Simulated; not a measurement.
# Cr started on a Zn site in zincblende ZnSe, 64 atoms, charge +2

Computed with an electronic-structure code, DFT, PBEsol, PAW, plane waves.

Command:

```sh
dft run in.yaml --threads 8 --pin off --max-ram 118750MiB --runs-dir r --events-out ev --progress --plain --backend cuda --devices 0, --max-vram 170GiB
```

The input less its lattice and atoms:

```yaml
crystal:
  symmetry: { detect: false }
kpoints:
  mp_grid: { grid: [1, 1, 1], shift: [0.25, 0.25, 0.25] }
hamiltonian:
  xc: pbesol
total_charge: 2
scf:
  occupations: { method: fermi_dirac, width: 0.01 }
relax:
  f_tol: 0.03
  max_steps: 80
  escape_saddle: false
  adjacent_minimum: "off"
output:
  forces: true
  eigenvalues: true
  populations: true
  charged_corrections: { epsilon: 8.6 }
```

Start:

```xyz
64
Lattice="11.2667 0.0000 0.0000 0.0000 11.2667 0.0000 0.0000 0.0000 11.2667" Properties=species:S:1:pos:R:3 pbc="T T T"
Zn   11.2600   11.2538    0.0175
Zn   11.2634    0.0097    5.6581
Zn    0.0220    5.6270    0.0000
Zn   11.2581    5.6156    5.6230
Zn    5.6685    0.0104   11.2464
Zn    5.5948    0.0209    5.6234
Zn    5.6431    5.6550    0.0148
Zn    2.8243    2.8357    0.0134
Zn    2.7770    2.8347    5.6479
Zn    2.8318    8.4535   11.2319
Zn    2.8017    8.4644    5.6594
Zn    8.4381    2.8319   11.2640
Zn    8.4447    2.8073    5.6493
Zn    8.4700    8.4283   11.2409
Zn    8.4733    8.4566    5.6286
Zn    2.8122    0.0412    2.7838
Zn    2.7991    0.0240    8.4657
Zn    2.7963    5.6438    2.8591
Zn    2.8113    5.6313    8.4409
Zn    8.4680    0.0403    2.7865
Zn    8.4611    0.0054    8.4248
Zn    8.4466    5.6515    2.8246
Zn    8.4318    5.6427    8.4243
Zn    0.0059    2.8418    2.8033
Zn    0.0126    2.8065    8.4628
Zn   11.2504    8.4486    2.8092
Zn    0.0199    8.4571    8.4292
Zn    5.6111    2.8403    2.8151
Zn    5.5968    2.8170    8.4559
Zn    5.6590    8.4541    2.8147
Zn    5.6591    8.4320    8.4191
Cr    5.6093    5.6460    5.6091
Se    1.4488    1.3967    1.3979
Se    1.4038    1.4154    7.0861
Se    1.4184    7.0200    1.4184
Se    1.4621    7.0403    7.0445
Se    7.0332    1.4070    1.3996
Se    7.0460    1.4351    7.0426
Se    7.0444    7.0279    1.3901
Se    7.0468    7.0285    7.0443
Se    4.2446    4.2173    1.4140
Se    4.1804    4.2406    7.0422
Se    4.2063    9.8652    1.4017
Se    4.2349    9.8487    7.0373
Se    9.8598    4.1776    1.3842
Se    9.8749    4.1907    7.0504
Se    9.8652    9.9314    1.4068
Se    9.8295    9.8477    7.0253
Se    4.2275    1.4094    4.2228
Se    4.2149    1.4118    9.8871
Se    4.2296    7.0524    4.2275
Se    4.2345    7.0606    9.8412
Se    9.8639    1.4117    4.2579
Se    9.8322    1.3916    9.8701
Se    9.8993    7.0178    4.1931
Se    9.8339    7.0639    9.8601
Se    1.4087    4.2041    4.2265
Se    1.4056    4.2124    9.8974
Se    1.3971    9.8385    4.2035
Se    1.3871    9.8514    9.8316
Se    7.0180    4.2510    4.2223
Se    7.0771    4.2628    9.8766
Se    7.0733    9.8784    4.2267
Se    7.0638    9.8646    9.8403
```

Steps:

| step | energy less the first (eV) | largest force component (eV/Å) |
| --- | --- | --- |
| start | 0.000 | 1.200 |
| 1 | -0.707 | 0.403 |
| 2 | -0.778 | 0.357 |
| 3 | -0.846 | 0.039 |
| 4 | -0.848 | 0.012 |

A structure on the way, about -0.78 eV from the start:

```xyz
64
Lattice="11.2667 0.0000 0.0000 0.0000 11.2667 0.0000 0.0000 0.0000 11.2667" Properties=species:S:1:pos:R:3 pbc="T T T"
Zn   11.2643    0.0011    0.0107
Zn    0.0013    0.0049    5.6409
Zn    0.0068    5.6437   11.2565
Zn    0.0035    5.6360    5.6340
Zn    5.6443    0.0000   11.2532
Zn    5.6287    0.0160    5.6261
Zn    5.6333    5.6372    0.0271
Zn    2.8146    2.8173    0.0082
Zn    2.7950    2.8008    5.6052
Zn    2.8126    8.4728    0.0012
Zn    2.7704    8.5108    5.7048
Zn    8.4686    2.8178   11.2647
Zn    8.5026    2.7640    5.7019
Zn    8.4666    8.4607   11.2573
Zn    8.4757    8.4856    5.5782
Zn    2.8131    0.0191    2.8087
Zn    2.8056    0.0123    8.4708
Zn    2.7780    5.6043    2.7828
Zn    2.7815    5.7158    8.4943
Zn    8.4607    0.0035    2.8077
Zn    8.4638    0.0047    8.4637
Zn    8.5054    5.7034    2.7674
Zn    8.4808    5.5597    8.4808
Zn    0.0163    2.8203    2.8127
Zn    0.0032    2.8149    8.4687
Zn   11.2664    8.4673    2.8152
Zn    0.0045    8.4666    8.4648
Zn    5.5942    2.7746    2.7737
Zn    5.7067    2.7848    8.4973
Zn    5.6942    8.5111    2.7742
Zn    5.5468    8.4886    8.4800
Cr    5.5954    5.5799    5.5321
Se    1.4102    1.4111    1.4049
Se    1.4172    1.4257    7.0489
Se    1.4105    7.0546    1.4110
Se    1.4002    7.0414    7.0352
Se    7.0529    1.4110    1.4014
Se    7.0349    1.4009    7.0371
Se    7.0389    7.0460    1.4047
Se    6.8611    6.8723    6.8977
Se    4.2283    4.2298    1.4157
Se    4.3255    4.3346    6.9980
Se    4.2223    9.8646    1.4103
Se    4.2285    9.8842    7.0328
Se    9.8624    4.2234    1.4095
Se    9.8709    4.2319    7.0331
Se    9.8553    9.8586    1.4087
Se    9.8380    9.8398    7.0432
Se    4.2286    1.4162    4.2328
Se    4.2259    1.4270    9.8468
Se    4.2797    7.0239    4.2868
Se    4.2367    7.0371    9.8818
Se    9.8570    1.4156    4.2166
Se    9.8609    1.4078    9.8589
Se    9.8656    7.0372    4.2376
Se    9.8353    7.0423    9.8298
Se    1.4139    4.2374    4.2370
Se    1.4267    4.2279    9.8445
Se    1.4154    9.8583    4.2195
Se    1.4043    9.8638    9.8597
Se    7.0309    4.2633    4.2648
Se    7.0334    4.2439    9.8802
Se    7.0344    9.8724    4.2366
Se    7.0430    9.8310    9.8256
```

End:

```xyz
64
Lattice="11.2667 0.0000 0.0000 0.0000 11.2667 0.0000 0.0000 0.0000 11.2667" Properties=species:S:1:pos:R:3 pbc="T T T"
Zn   11.2663    0.0029    0.0025
Zn    0.0024    0.0058    5.6305
Zn    0.0045    5.6378   11.2656
Zn    0.0040    5.6351    5.6297
Zn    5.6387    0.0042   11.2653
Zn    5.6313    0.0095    5.6290
Zn    5.6337    5.6362    0.0080
Zn    2.8135    2.8167    0.0032
Zn    2.7987    2.8031    5.5953
Zn    2.8151    8.4638   11.2662
Zn    2.7897    8.4882    5.6841
Zn    8.4608    2.8170   11.2662
Zn    8.4833    2.7916    5.6830
Zn    8.4615    8.4598   11.2631
Zn    8.4757    8.4804    5.5859
Zn    2.8124    0.0122    2.8072
Zn    2.8104    0.0086    8.4592
Zn    2.7964    5.6023    2.7958
Zn    2.7933    5.6883    8.4776
Zn    8.4588    0.0072    2.8074
Zn    8.4604    0.0057    8.4574
Zn    8.4806    5.6874    2.7902
Zn    8.4733    5.5886    8.4718
Zn    0.0069    2.8182    2.8093
Zn    0.0040    2.8141    8.4576
Zn    0.0036    8.4623    2.8108
Zn    0.0045    8.4631    8.4579
Zn    5.5944    2.8002    2.7941
Zn    5.6845    2.7947    8.4802
Zn    5.6836    8.4862    2.7908
Zn    5.5841    8.4784    8.4726
Cr    5.6135    5.6161    5.6099
Se    1.4054    1.4101    1.4021
Se    1.4182    1.4211    7.0386
Se    1.4184    7.0465    1.4136
Se    1.4013    7.0395    7.0334
Se    7.0423    1.4230    1.4143
Se    7.0360    1.4040    7.0346
Se    7.0370    7.0416    1.4000
Se    6.9395    6.9434    6.9383
Se    4.2257    4.2308    1.4024
Se    4.2975    4.2998    6.9803
Se    4.2247    9.8529    1.4151
Se    4.2294    9.8720    7.0361
Se    9.8483    4.2279    1.4153
Se    9.8670    4.2325    7.0358
Se    9.8570    9.8596    1.4057
Se    9.8471    9.8494    7.0399
Se    4.2260    1.4069    4.2248
Se    4.2243    1.4209    9.8471
Se    4.2960    6.9857    4.2948
Se    4.2319    7.0394    9.8647
Se    9.8487    1.4215    4.2185
Se    9.8590    1.4107    9.8565
Se    9.8666    7.0418    4.2285
Se    9.8462    7.0437    9.8407
Se    1.4039    4.2309    4.2250
Se    1.4195    4.2265    9.8446
Se    1.4191    9.8527    4.2191
Se    1.4077    9.8622    9.8573
Se    6.9818    4.2984    4.2939
Se    7.0363    4.2352    9.8652
Se    7.0384    9.8716    4.2283
Se    7.0431    9.8469    9.8412
```

Self-consistency was reached.

Time: 6.9 s of wall time on one NVIDIA GB200 with 8 processor threads, on a host shared with other runs; peak host memory 2.1 GiB.

(1) How much energy did the relaxation gain, and which atom moved most?

The run had no spin, and a state with a moment may lie lower. The one k point has no symmetry partners, which can distort the end along one axis.

Results:

(1) 0.85 eV in 4 steps, from a start with small random displacements; atom 40 (Se) moved 0.17 Å, the median atom 0.04 Å (drift of the whole cell removed).
